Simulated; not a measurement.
Geometry optimisation: input, command and trajectory.

```yaml
crystal:
  lattice:
    - [5.1854884428, 0.0, 0.0]
    - [-2.5927442213, 4.4907647224, 0.0]
    - [0.0, 0.0, 5.7043378648]
  atoms:
    - { symbol: Cd, position: [0.4687, 0.0, 0.6666666667] }
    - { symbol: Cd, position: [0.0, 0.4687, 0.3333333333] }
    - { symbol: Cd, position: [0.5313, 0.5313, 0.0] }
    - { symbol: O, position: [0.4169, 0.2659, 0.1196] }
    - { symbol: O, position: [0.7341, 0.151, 0.7862666667] }
    - { symbol: O, position: [0.849, 0.5831, 0.4529333333] }
    - { symbol: O, position: [0.2659, 0.4169, 0.8804] }
    - { symbol: O, position: [0.151, 0.7341, 0.2137333333] }
    - { symbol: O, position: [0.5831, 0.849, 0.5470666667] }
basis:
  ecutwfc: 420
kpoints:
  mp_grid: { grid: [6, 6, 4] }
hamiltonian:
  xc: pbe
scf:
  occupations: { method: gaussian, width: 0.1 }
  lower_state_search: "off"
output:
  forces: true
  stress: true
  eigenvalues: true
relax:
  adjacent_minimum: "off"
  f_tol: 0.04
  max_steps: 70
  cell: { stress_tol: 0.4 }
```

```bash
dft run input.yaml --threads 1 --pin off --max-ram 2560MiB --backend cpu --events-out ev --progress --plain --runs-dir out
```

Method: DFT PBE, scalar-relativistic, plane waves, PAW.

Of 22 frames 10 are shown, positions in Å and forces in eV/Å; the SCF threshold varies from step to step. Steps run on the plane waves of an earlier cell, with a Pulay correction in the pressure. The basis is chosen afresh for the last frame, the zero of the energies, and at times for earlier ones too; energy and pressure step there, also at an unchanged geometry. Here that happened at step 20 (5 meV/atom, -0.7 GPa); the frames before carry an error of that size.

```xyz
9
Lattice="5.1855 0.0000 0.0000 -2.5927 4.4908 0.0000 0.0000 0.0000 5.7043" Properties=species:S:1:pos:R:3:forces:R:3 pbc="T T T" step=1 free_energy_over_end_meV_per_atom=7480.11 pressure_GPa=175.58
Cd    2.4304    0.0000    3.8029  -69.7363    0.0000    0.0000
Cd   -1.2152    2.1048    1.9014   34.8681  -60.3934    0.0000
Cd    1.3775    2.3859    0.0000   34.8681   60.3934    0.0000
O     1.4724    1.1941    0.6822    5.5024  -43.0107   27.2120
O     3.4152    0.6781    4.4851   34.4972   26.2706   27.2120
O     2.8907    2.6186    2.5837  -39.9996   16.7401   27.2120
O     0.2979    1.8722    5.0221  -39.9996  -16.7401  -27.2120
O    -1.1203    3.2967    1.2192    5.5024   43.0107  -27.2120
O     0.8224    3.8127    3.1207   34.4972  -26.2706  -27.2120
9
Lattice="5.3286 0.0000 0.0000 -2.6643 4.6147 0.0000 0.0000 0.0000 6.1692" Properties=species:S:1:pos:R:3:forces:R:3 pbc="T T T" step=3 free_energy_over_end_meV_per_atom=1604.32 pressure_GPa=12.95
Cd    2.2511    0.0000    4.1128   -8.3622    0.0000    0.0000
Cd   -1.1256    1.9495    2.0564    4.1811   -7.2419    0.0000
Cd    1.5387    2.6651    0.0000    4.1811    7.2419    0.0000
O     1.4407    1.2347    1.0672   -0.7995   -4.1631    3.5439
O     3.5389    0.6303    5.1800    4.0051    1.3892    3.5439
O     3.0132    2.7496    3.1236   -3.2056    2.7739    3.5439
O     0.3489    1.8651    5.1020   -3.2056   -2.7739   -3.5439
O    -1.2235    3.3799    0.9892   -0.7995    4.1631   -3.5439
O     0.8746    3.9843    3.0456    4.0051   -1.3892   -3.5439
9
Lattice="4.7211 0.0000 0.0000 -2.3606 4.0886 0.0000 0.0000 0.0000 6.3847" Properties=species:S:1:pos:R:3:forces:R:3 pbc="T T T" step=6 free_energy_over_end_meV_per_atom=661.38 pressure_GPa=2.40
Cd    1.7831    0.0000    4.2565    0.8045    0.0000    0.0000
Cd   -0.8915    1.5442    2.1282   -0.4022    0.6967    0.0000
Cd    1.4690    2.5444    0.0000   -0.4022   -0.6967    0.0000
O     1.0053    1.0714    1.5015    1.0385   -1.0554   -0.3068
O     3.2906    0.3350    5.7580    0.3948    1.4271   -0.3068
O     2.7857    2.6823    3.6298   -1.4333   -0.3716   -0.3068
O     0.4252    1.4063    4.8831   -1.4333    0.3716    0.3068
O    -1.3552    3.0173    0.6267    1.0385    1.0554    0.3068
O     0.9301    3.7537    2.7549    0.3948   -1.4271    0.3068
9
Lattice="4.3954 0.0000 0.0000 -2.1977 3.8065 0.0000 0.0000 0.0000 6.4248" Properties=species:S:1:pos:R:3:forces:R:3 pbc="T T T" step=8 free_energy_over_end_meV_per_atom=454.30 pressure_GPa=15.33
Cd    1.6905    0.0000    4.2832   -0.2481    0.0000    0.0000
Cd   -0.8453    1.4640    2.1416    0.1240   -0.2148    0.0000
Cd    1.3524    2.3425    0.0000    0.1240    0.2148    0.0000
O     0.9989    0.8602    1.4112    1.2851   -3.4674    0.0084
O     3.1510    0.4349    5.6944    2.3603    2.8466    0.0084
O     2.4433    2.5114    3.5528   -3.6454    0.6208    0.0084
O     0.2456    1.2952    5.0136   -3.6454   -0.6208   -0.0084
O    -1.1988    2.9463    0.7304    1.2851    3.4674   -0.0084
O     0.9533    3.3716    2.8720    2.3603   -2.8466   -0.0084
9
Lattice="4.2730 0.0000 0.0000 -2.1365 3.7005 0.0000 0.0000 0.0000 6.8738" Properties=species:S:1:pos:R:3:forces:R:3 pbc="T T T" step=10 free_energy_over_end_meV_per_atom=216.85 pressure_GPa=15.17
Cd    1.7674    0.0000    4.5825   -2.1044    0.0000    0.0000
Cd   -0.8837    1.5307    2.2913    1.0522   -1.8225    0.0000
Cd    1.2528    2.1699    0.0000    1.0522    1.8225    0.0000
O     0.9650    0.6804    1.3925    0.3963   -0.6633    1.8018
O     3.2012    0.4956    5.9751    0.3763    0.6748    1.8018
O     2.2432    2.5246    3.6838   -0.7725   -0.0115    1.8018
O     0.1067    1.1759    5.4812   -0.7725    0.0115   -1.8018
O    -1.1715    3.0201    0.8987    0.3963    0.6633   -1.8018
O     1.0648    3.2050    3.1900    0.3763   -0.6748   -1.8018
9
Lattice="4.4194 0.0000 0.0000 -2.2097 3.8273 0.0000 0.0000 0.0000 6.4364" Properties=species:S:1:pos:R:3:forces:R:3 pbc="T T T" step=13 free_energy_over_end_meV_per_atom=7.02 pressure_GPa=-0.67
Cd    1.5770    0.0000    4.2909    0.0643    0.0000    0.0000
Cd   -0.7885    1.3657    2.1455   -0.0321    0.0557    0.0000
Cd    1.4212    2.4615    0.0000   -0.0321   -0.0557    0.0000
O     1.2818    0.6325    1.4641   -0.0051   -0.0465   -0.0590
O     3.2307    0.7938    5.7550    0.0428    0.0188   -0.0590
O     2.1165    2.4009    3.6095   -0.0377    0.0277   -0.0590
O    -0.0931    1.4264    4.9724   -0.0377   -0.0277    0.0590
O    -0.9278    3.1948    0.6814   -0.0051    0.0465    0.0590
O     1.0210    3.0334    2.8269    0.0428   -0.0188    0.0590
9
Lattice="4.5279 0.0000 0.0000 -2.2640 3.9213 0.0000 0.0000 0.0000 5.9977" Properties=species:S:1:pos:R:3:forces:R:3 pbc="T T T" step=15 free_energy_over_end_meV_per_atom=0.39 pressure_GPa=0.71
Cd    1.6367    0.0000    3.9985   -0.1041    0.0000    0.0000
Cd   -0.8184    1.4175    1.9992    0.0520   -0.0901    0.0000
Cd    1.4456    2.5038    0.0000    0.0520    0.0901    0.0000
O     1.2752    0.6218    1.3999    0.0570    0.0661    0.0262
O     3.3519    0.7935    5.3984   -0.0858    0.0163    0.0262
O     2.1648    2.5061    3.3991    0.0288   -0.0824    0.0262
O    -0.0991    1.4152    4.5978    0.0288    0.0824   -0.0262
O    -0.9888    3.2995    0.5993    0.0570   -0.0661   -0.0262
O     1.0879    3.1278    2.5986   -0.0858   -0.0163   -0.0262
9
Lattice="4.6831 0.0000 0.0000 -2.3416 4.0557 0.0000 0.0000 0.0000 5.5361" Properties=species:S:1:pos:R:3:forces:R:3 pbc="T T T" step=17 free_energy_over_end_meV_per_atom=-4.57 pressure_GPa=0.73
Cd    1.6448    0.0000    3.6908    0.0063    0.0000    0.0000
Cd   -0.8224    1.4244    1.8454   -0.0031    0.0054    0.0000
Cd    1.5192    2.6313    0.0000   -0.0031   -0.0054    0.0000
O     1.3277    0.6198    1.3286    0.0210    0.0476   -0.0090
O     3.4825    0.8399    5.0193   -0.0517   -0.0056   -0.0090
O     2.2145    2.5960    3.1739    0.0307   -0.0420   -0.0090
O    -0.1271    1.4597    4.2076    0.0307    0.0420    0.0090
O    -1.0139    3.4359    0.5168    0.0210   -0.0476    0.0090
O     1.1410    3.2158    2.3622   -0.0517    0.0056    0.0090
9
Lattice="4.6834 0.0000 0.0000 -2.3417 4.0559 0.0000 0.0000 0.0000 5.5659" Properties=species:S:1:pos:R:3:forces:R:3 pbc="T T T" step=20 free_energy_over_end_meV_per_atom=0.23 pressure_GPa=-0.71
Cd    1.6440    0.0000    3.7106   -0.0066    0.0000    0.0000
Cd   -0.8220    1.4238    1.8553    0.0033   -0.0057    0.0000
Cd    1.5197    2.6321    0.0000    0.0033    0.0057    0.0000
O     1.3312    0.6227    1.3312   -0.0021   -0.0024    0.0012
O     3.4785    0.8415    5.0418    0.0032   -0.0006    0.0012
O     2.2154    2.5917    3.1865   -0.0011    0.0030    0.0012
O    -0.1263    1.4642    4.2348   -0.0011   -0.0030   -0.0012
O    -1.0105    3.4332    0.5241   -0.0021    0.0024   -0.0012
O     1.1368    3.2144    2.3794    0.0032    0.0006   -0.0012
9
Lattice="4.6641 0.0000 0.0000 -2.3320 4.0392 0.0000 0.0000 0.0000 5.5753" Properties=species:S:1:pos:R:3:forces:R:3 pbc="T T T" step=22 free_energy_over_end_meV_per_atom=0.00 pressure_GPa=0.03
Cd    1.6379    0.0000    3.7169    0.0014    0.0000    0.0000
Cd   -0.8190    1.4185    1.8584   -0.0007    0.0012    0.0000
Cd    1.5131    2.6207    0.0000   -0.0007   -0.0012    0.0000
O     1.3272    0.6226    1.3325    0.0016   -0.0148   -0.0006
O     3.4613    0.8381    5.0494    0.0120    0.0088   -0.0006
O     2.2077    2.5785    3.1909   -0.0136    0.0060   -0.0006
O    -0.1244    1.4607    4.2428   -0.0136   -0.0060    0.0006
O    -1.0048    3.4166    0.5259    0.0016    0.0148    0.0006
O     1.1292    3.2011    2.3844    0.0120   -0.0088    0.0006
```

The start puts this composition into another compound's structure type, which needn't suit it. At the end the space group is P3_221 (tolerance 0.05 Å).

The k mesh is coarse.

Timing: the PBE cell relaxation behind this (9 atoms in its input) took 16 min on one thread (processor not recorded). The program was a development build.
